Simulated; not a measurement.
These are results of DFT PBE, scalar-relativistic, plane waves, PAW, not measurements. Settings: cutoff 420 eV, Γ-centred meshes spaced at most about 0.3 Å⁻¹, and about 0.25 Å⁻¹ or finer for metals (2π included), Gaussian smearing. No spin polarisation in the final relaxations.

All energies are static (0 K, no zero-point motion).

Compare these two cells of Hf₅AlN₆, each relaxed at this level.

A.

```cif
data_structure
_symmetry_space_group_name_H-M 'P-62m'
_symmetry_Int_Tables_number 189
_cell_length_a 5.4031
_cell_length_b 5.4031
_cell_length_c 5.4133
_cell_angle_alpha 90.000
_cell_angle_beta 90.000
_cell_angle_gamma 120.000
_cell_volume 136.86
loop_
_atom_site_label
_atom_site_type_symbol
_atom_site_symmetry_multiplicity
_atom_site_Wyckoff_symbol
_atom_site_fract_x
_atom_site_fract_y
_atom_site_fract_z
_atom_site_occupancy
Hf1 Hf 3 g 0.66841 0.66841 0.50000 1
Hf2 Hf 2 c 0.33333 0.66667 0.00000 1
Al1 Al 1 a 0.00000 0.00000 0.00000 1
N1 N 6 i 0.32341 0.32341 0.75585 1
```

B.

```cif
data_structure
_symmetry_space_group_name_H-M 'P4/mmm'
_symmetry_Int_Tables_number 123
_cell_length_a 3.1801
_cell_length_b 3.1801
_cell_length_c 13.4731
_cell_angle_alpha 90.000
_cell_angle_beta 90.000
_cell_angle_gamma 90.000
_cell_volume 136.25
loop_
_atom_site_label
_atom_site_type_symbol
_atom_site_symmetry_multiplicity
_atom_site_Wyckoff_symbol
_atom_site_fract_x
_atom_site_fract_y
_atom_site_fract_z
_atom_site_occupancy
Hf1 Hf 1 a 0.00000 0.00000 0.00000 1
Hf2 Hf 2 h 0.50000 0.50000 0.82736 1
Hf3 Hf 2 g 0.00000 0.00000 0.66431 1
Al1 Al 1 d 0.50000 0.50000 0.50000 1
N1 N 2 g 0.00000 0.00000 0.83416 1
N2 N 2 h 0.50000 0.50000 0.64940 1
N3 N 1 b 0.00000 0.00000 0.50000 1
N4 N 1 c 0.50000 0.50000 0.00000 1
```

Question: Which form is favoured at zero pressure, and by what margin per atom?

Answer: B is lower, by 110 meV/atom. A has space group P-62m (No. 189), 11.4 Å³/atom and no gap on its mesh; B has Hf and Al ordered on rock salt sites, space group P4/mmm (No. 123), 11.4 Å³/atom and no gap. Counting N atoms around Al and Hf (those within 1.25 times the shortest such distance or 1.15 times the sum of covalent radii, 1.27 where that leaves under three; a plus sign parts nearer from farther groups), A has Hf 6, Al 6 and B has Hf 6, Al 2+4. In A, Hf on a site of symmetry m2m is surrounded by 6 N at 2.25–2.32 Å, 10 Hf at 3.10–3.25 Å and 2 Al at 3.25 Å; Al is surrounded by 6 N at 2.19 Å and 12 Hf at 3.12–3.25 Å; N is surrounded by 1 Al at 2.19 Å and 5 Hf at 2.25–2.32 Å; 1 more site not described. In B, Hf on a site of symmetry 4/mmm is surrounded by 6 N at 2.23–2.25 Å and 12 Hf at 3.18–3.24 Å; Al has 2 N at 2.01 Å, 4 N at 2.25 Å and 8 Hf at 3.16 Å; N on a site of symmetry 4mm is surrounded by 6 Hf at 2.23–2.29 Å; 5 more sites not described. Both come from invented guesses.

Spin–orbit coupling, which can matter for Hf, is left out. Cells relaxed within their symmetry can be saddle points.

Form B is clearly favoured, by 110 meV/atom, and since the two volumes are nearly equal, packing density hardly explains the preference. The main difference is how nitrogen surrounds the metals: octahedrally in the rock salt arrangement, but in trigonal prisms in A. The prisms place N atoms directly above one another, which increases anion repulsion, and the low d count of a group 4 metal offers little compensating metal–metal bonding. This fits the rock salt structure of HfN itself.

Aluminium probably adds to the preference. In A all its Al–N contacts are stretched to 2.19 Å, whereas in B two contract to 2.01 Å while the four at 2.25 Å remain weak, held long by the surrounding Hf–N lattice. The absence of a gap in both forms is expected, because Hf(IV) and Al(III) supply more electrons than the nitride ions can take up, leaving the remainder in Hf 5d states. The comparison does not establish stability against separation into HfN and wurtzite AlN, where aluminium gains its preferred tetrahedral coordination.

Of two of the runs behind this (PBE cell relaxation; inputs of 12 atoms), the shorter took 13 min of wall time and the longer 24 min, on one thread of Intel Xeon at 2.5 GHz (Skylake/Cascade Lake). Launch command: `dft run input.yaml --threads 1 --pin off --max-ram 2560MiB --backend cpu --events-out ev --progress --plain --runs-dir out`. The hosts were shared, and the program was a development build.
